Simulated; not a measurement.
## Guessed and relaxed cells of BaGaGeH

The guess for BaGaGeH is a distorted database cell: BaGaGeH type (P3m1) distorted into a subgroup (Cm, No. 8) (cell multiple 2; largest shift (Å) 0.44).

start.xyz

```xyz
4
Lattice="3.8459 -2.1917 0.0000 3.8459 2.1917 0.0000 -0.1463 0.0000 5.1864" Properties=species:S:1:pos:R:3 pbc="T T T"
Ba    5.0362    0.0000    0.1345
Ga    7.4856    0.0000    2.6549
Ge    2.7904    0.0000    2.8378
H     7.5996    0.0000    0.1822
```

Level of theory: DFT PBE, scalar-relativistic, plane waves, PAW. Cutoff 420 eV, Gaussian smearing, Γ-centred meshes. Cell and atoms relax first on a coarse mesh and then on a converged one. In between, the cell is made exact in the group found at 0.06 Å. The steps can't lower the symmetry of their start. No spin polarisation.

end.xyz

```xyz
4
Lattice="4.3699 0.0000 0.0000 -2.1850 3.7845 0.0000 0.0000 0.0000 5.2461" Properties=species:S:1:pos:R:3 pbc="T T T"
Ba    2.1850    1.2615    5.2446
Ga    0.0000    2.5230    2.3605
Ge    0.0000    0.0000    2.9091
H     0.0000    2.5230    0.6081
```

The symmetry goes from Cm (No. 8) to P3m1 (No. 156). The volume per atom shrinks by 0.8 %, from 21.9 to 21.7 Å³. The shortest distance goes from 2.36 Å (Ga–Ge) to 1.75 Å (Ga–H). The energy falls by about 0.22 eV/atom (the start's value is from the coarse mesh). The end is written in a standard setting, so origin, axes and order of atoms can differ from the start's.

* Volume per atom: 21.69 Å³
* Density: 5.37 g/cm³
* Energy over the elements: −0.514 eV/atom
* Gap on the 12×12×8 mesh of the 4-atom cell: 0.06 eV

Energies over the elements count from the elements' standard structures at the same level (H₂ as a molecule), with no fitted energy shifts. A negative formation energy is needed for stability but isn't enough: competing phases decide.

The last run used Gaussian smearing of 0.01 eV. With hydrogen, zero-point motion can shift formation energies by some tens of meV/atom. Small gaps are read on the mesh alone, and bands can cross between its points. A later test with randomly moved atoms came back to the same energy, though modes that don't fit the test's cell weren't probed. In all, the 3 runs took 10 min on 1 thread of Intel(R) Xeon(R) Processor @ 2.50GHz (Skylake/Cascade Lake) (shared host).
